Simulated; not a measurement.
## Pressure against volume in NdAs

The cell was reached from a generator's guess, though it ends in a space group that the part of the Crystallography Open Database at hand lists for this formula.

These are results of DFT PBE, scalar-relativistic, plane waves, PAW, and for the lanthanide a 4f-in-core norm-conserving potential, not measurements. Cutoff 660 eV, Γ-centred 14×14×14 mesh (2-atom cell), Gaussian smearing of 0.10 eV, no spin polarisation.

```cif
data_structure
_symmetry_space_group_name_H-M 'Fm-3m'
_symmetry_Int_Tables_number 225
_cell_length_a 6.0284
_cell_length_b 6.0284
_cell_length_c 6.0284
_cell_angle_alpha 90.000
_cell_angle_beta 90.000
_cell_angle_gamma 90.000
_cell_volume 219.08
loop_
_atom_site_label
_atom_site_type_symbol
_atom_site_symmetry_multiplicity
_atom_site_Wyckoff_symbol
_atom_site_fract_x
_atom_site_fract_y
_atom_site_fract_z
_atom_site_occupancy
Nd1 Nd 4 a 0.00000 0.00000 0.00000 1
As1 As 4 b 0.50000 0.00000 0.00000 1
```

The cell was set to several volumes, with shape and atoms relaxed at each where symmetry leaves them free. Pressure is positive in compression, and energies count from the lowest row. No row has a gap on its mesh.

```tsv
row	V (Å³/atom)	P (GPa)	ΔE (meV/atom)
1	24.099	11.67	107.7
2	24.920	8.06	57.3
3	25.742	?	?
4	26.564	2.29	5.7
5	27.385	0.00	0.0
6	28.207	-1.97	5.2
7	29.028	-3.67	19.7
8	30.124	-5.57	51.5
```

Question: Find B = −V·ΔP/ΔV from rows 4 and 6 and from rows 1 and 2, and from the two its slope B′ and its value B0 at zero pressure.

Answer: Rows 4 and 6 give −(26.564 + 28.207)/2 × (-1.97 − (2.29))/(28.207 − 26.564) = 71.0 GPa at a mean pressure of 0.16 GPa. Rows 1 and 2 give −(24.099 + 24.920)/2 × (8.06 − (11.67))/(24.920 − 24.099) = 107.8 GPa at a mean pressure of 9.87 GPa. So B′ = (107.8 − 71.0)/(9.87 − (0.16)) = 3.79 and B0 = 71.0 − 3.79 × (0.16) = 70.4 GPa. A third-order Birch–Murnaghan fit to all the energies gives B0 = 70.7 GPa and B′ = 4.0.

Question: Estimate the pressure and energy of row 3.

Answer: From row 5, V0 = 27.385 × (1 + (0.00)/70.4) = 27.385 Å³/atom. Murnaghan's form P = (B0/B′)·[(V0/V)^B′ − 1] gives (70.4/3.79) × [(27.385/25.742)^3.79 − 1] = 4.91 GPa; the computed pressure is 4.96 GPa, so the estimate is off by -0.05 GPa. The work of compression from row 4, with the mean of the two pressures, gives ΔE = 5.7 + (4.91 + 2.29)/2 × (26.564 − 25.742)/160.2 × 1000 = 24.2 meV/atom (1 eV/Å³ = 160.2 GPa); the computed value is 24.2 meV/atom.

All volumes keep the k mesh of the relaxed cell. A later test with randomly moved atoms came back to the same energy, though modes that don't fit the test's cell weren't probed.

The lanthanide is trivalent by construction, without f bands, f moments or other valences.

Wall time of the runs with 2 atoms in the input, where recorded: PBE single point (7 runs), 8 to 11 s each; PBE cell relaxation (2 runs), 6.8 to 36 s each. They ran on one thread of Arm Neoverse V2. Launch command: `dft run input.yaml --threads 1 --pin off --max-ram 2816MiB --backend cpu --events-out ev --progress --plain --runs-dir out`. The times give a sense of scale, and aren't a controlled comparison. The hosts were shared, and the program was a development build.
